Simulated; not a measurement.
## An added Li started as a split pair with a Ga atom in spinel ZnGa2O4, 57 atoms, charge +1 (first site at 0.500, 0.500, 0.500 in fractions of the cell)

All numbers come from an electronic-structure code (PAW, plane waves, no spin–orbit coupling) at the single k point (¼, ¼, ¼) without its symmetry partners. The atoms were relaxed with PBEsol in a fixed cell; other functionals are single points on those atoms unless said otherwise. The valence top and gap of the host come from its small cell on a dense mesh, with the band extrema sought between the mesh points, lined up by the mean potential, PBEsol gap 2.50 eV, HSE06 gap 4.36 eV, r²SCAN gap 3.20 eV. The charge correction uses an assumed dielectric constant of 10.4.

Cell: a = 8.340 Å, b = 8.340 Å, c = 8.340 Å, α = 90.00°, β = 90.00°, γ = 90.00°.

Nearest atoms after relaxation, from the placed atom (for vacancies from the middle of the vacant sites): O at 1.76 Å, O at 1.76 Å, O at 1.88 Å, O at 1.89 Å, Zn at 2.17 Å, Ga at 2.21 Å, Ga at 2.21 Å, Zn at 2.96 Å.

Chemical potentials μ are those of reference phases of the elements at zero temperature by the same functional (the usual solids, diamond for C, grey Sn, and the molecules H2, N2, O2, F2, Cl2, Br2 and S8).

```csv
functional,E(defect) − E(host) − Σ nμ + q·E_VBM (eV),monopole (eV),alignment (eV),formation energy at E_F = VBM (eV),moment (μB),"wall time, shared host"
PBEsol,-2.25,0.24,0.00,-2.01,0 (no spin),67 s on NVIDIA H100 (relaxation)
```

(1) Estimate the formation energy and moment that HSE06 gives on these atoms.

(2) How does the monopole term follow by hand for this cubic cell?

HSE06 one-electron levels near the gap (the ten most localised at most), from the host's valence top, not corrected for the charge's images:

| level (eV) | spin | filling | atoms sharing it | element of the atom with most weight |
| --- | --- | --- | --- | --- |
| -0.29 | both | 2.00 | 29.1 | spread |
| -0.26 | both | 2.00 | 29.6 | spread |
| -0.23 | both | 2.00 | 27.9 | spread |
| -0.21 | both | 2.00 | 29.9 | spread |
| -0.18 | both | 2.00 | 26.2 | spread |
| -0.04 | both | 2.00 | 25.2 | spread |
| 0.00 | both | 2.00 | 26.4 | spread |
| 0.03 | both | 2.00 | 23.6 | spread |
| 0.03 | both | 2.00 | 31.6 | spread |
| 0.06 | both | 2.00 | 23.6 | spread |

r²SCAN one-electron levels near the gap (the ten most localised at most), from the host's valence top, not corrected for the charge's images:

| level (eV) | spin | filling | atoms sharing it | element of the atom with most weight |
| --- | --- | --- | --- | --- |
| -0.26 | both | 2.00 | 31.8 | spread |
| -0.24 | both | 2.00 | 31.9 | spread |
| -0.21 | both | 2.00 | 31.0 | spread |
| -0.18 | both | 2.00 | 31.4 | spread |
| -0.14 | both | 2.00 | 27.5 | spread |
| -0.02 | both | 2.00 | 22.9 | spread |
| 0.02 | both | 2.00 | 29.2 | spread |
| 0.04 | both | 2.00 | 26.4 | spread |
| 0.04 | both | 2.00 | 29.9 | spread |
| 0.06 | both | 2.00 | 27.6 | spread |

All elements are taken at their own reference at once; growth conditions shift these energies, within the limits that competing phases set.

One k point and a cell of this size can leave errors of several tenths of an eV in such numbers.

## Answers

(1) -3.02 eV at E_F = VBM (-3.26 eV before the monopole term 0.24 eV and the alignment 0.00 eV), moment 0 (no spin). r²SCAN gives -2.24 eV.

(2) q²·α·e²/(4πε₀)/(2εL) with the Madelung constant α = 2.837 and e²/4πε₀ = 14.40 eV·Å: 1 × 2.837 × 14.40 / (2 × 10.4 × 8.340) = 0.24 eV.
